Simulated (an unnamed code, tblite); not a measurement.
# SrTe with GFN1-xTB from a Python script

These are simulated results from tblite 0.8.0, not measurements. The cell was built from a prototype and was relaxed with r2SCAN in plane waves (unnamed code). It may be hypothetical. It is a single sheet, repeated along a and b, with vacuum along c. All runs are without spin polarisation.

In-plane lattice: a = 5.434 Å, b = 5.434 Å, γ = 120.0°; thickness between the outer nuclei 0.00 Å. Sr has 3 Te at 3.14 Å; Te has 3 Sr at 3.14 Å.

tblite solves periodic systems at the zone centre alone, so the script builds a cluster of 2×2×1 conventional cells (8 atoms), which folds in a coarse mesh of k points.

The script, run.py:

```python
import json
from ase import Atoms
from ase.build import make_supercell
from ase.units import Bohr, GPa, Hartree
from tblite.interface import Calculator

atoms = Atoms(['Sr', 'Te'],
              cell=[[5.433538, 0.0, 0.0], [-2.716769, 4.705582, 0.0], [0.0, 0.0, 24.6]],
              scaled_positions=[[0.333333, 0.666667, 0.333346], [0.666667, 0.333333, 0.33332]],
              pbc=True)
cluster = make_supercell(atoms, [[2, 0, 0], [0, 2, 0], [0, 0, 1]])
calc = Calculator('GFN1-xTB', cluster.numbers, cluster.positions / Bohr, lattice=cluster.cell[:] / Bohr, periodic=cluster.pbc)
calc.set('temperature', 0.02 / Hartree)
calc.set('max-iter', 150)
res = calc.singlepoint()
levels = res.get('orbital-energies') * Hartree
nv = round(res.get('orbital-occupations').sum() / 2)
cells = len(cluster) // len(atoms)
out = {'energy_per_cell': res.get('energy') * Hartree / cells, 'homo': levels[nv - 1], 'lumo': levels[nv],
       'stress': (-res.get('virial') * Hartree / cluster.get_volume() / GPa).tolist(), 'charges': res.get('charges')[:len(atoms)].tolist(), 'electrons': 2 * nv / cells}
json.dump(out, open('results.json', 'w'))
for key, value in out.items():
    print(key, value)
```

Command: `python run.py`.

The log:

```
------------------------------------------------------------
  cycle        total energy    energy error   density error
------------------------------------------------------------
      1     -17.33926335090  -1.7360412E+01   8.7240971E-01
      2     -11.24902117457   6.0902422E+00   6.4322613E-01
      3     -15.16939949853  -3.9203783E+00   6.8659534E-01
      4     -15.83604575441  -6.6664626E-01   3.5692164E-01
      5     -16.42748081268  -5.9143506E-01   2.6707480E-01
      6     -16.19427852976   2.3320228E-01   2.9341683E-01
      7     -13.32821492951   2.8660636E+00   4.0495736E-01
      8     -17.22533047892  -3.8971155E+00   1.5645870E-01
      9     -17.61987947882  -3.9454900E-01   7.8407989E-02
     10     -17.67880671273  -5.8927234E-02   5.7036439E-02
     11     -17.73783933205  -5.9032619E-02   2.6363480E-02
     12     -16.49025589553   1.2475834E+00   2.0891457E-01
     13     -17.63897497079  -1.1487191E+00   6.7345386E-02
     14     -17.75827583420  -1.1930086E-01   5.2029155E-03
     15     -17.75736954146   9.0629274E-04   6.1972373E-03
     16     -17.75828268175  -9.1314030E-04   1.7613876E-03
     17     -17.75836697858  -8.4296824E-05   1.8964026E-04
     18     -17.75836684711   1.3147042E-07   1.8203049E-04
     19     -17.75836756733  -7.2022300E-07   8.1470545E-05
     20     -17.75836773744  -1.7011061E-07   4.0390724E-06
------------------------------------------------------------

energy_per_cell -120.80744991653344
homo -1.8310470745209055
lumo -0.2600110511352768
stress [[-0.5456788011690281, -0.00046625207804800123, -3.582009806336648e-09], [-0.0004662520780480059, -0.5462172536804237, 2.0806439280462365e-09], [-3.582009806323964e-09, 2.080643928057374e-09, 0.006591905975590987]]
charges [0.6449142558503741, -0.6448476695565498]
electrons 8.0
```

The cycle table is in hartree for the whole cluster, and the lines after it are in eV (the energy for one cell). The printed stress is in GPa and positive in compression, and the pressure is its mean diagonal, here averaged over the vacuum too.

GFN1-xTB gives a gap of 1.57 eV. On the same cell, plane-wave PBE (unnamed code, 6×6×1 k points and the special points) gives a gap of 2.63 eV and r2SCAN a gap of 3.22 eV; on shared hosts these took about 13 and 40 core-seconds on the 2-atom cell. Spin-orbit coupling, left out in all these runs, can cut or reorder the gap by tenths of an eV, up to about 1 eV with Pb or Bi. xTB was fitted to molecules, so gaps, charges and pressures of solids can be far off, and the gap also depends on the size of the cluster.

xTB was fitted mostly to molecules, and a small cluster samples few k points, so gaps, pressures and kinks along a curve can be far from a solid's.

Spin-orbit coupling is left out, which matters wherever the heavy atoms make up the band edges.
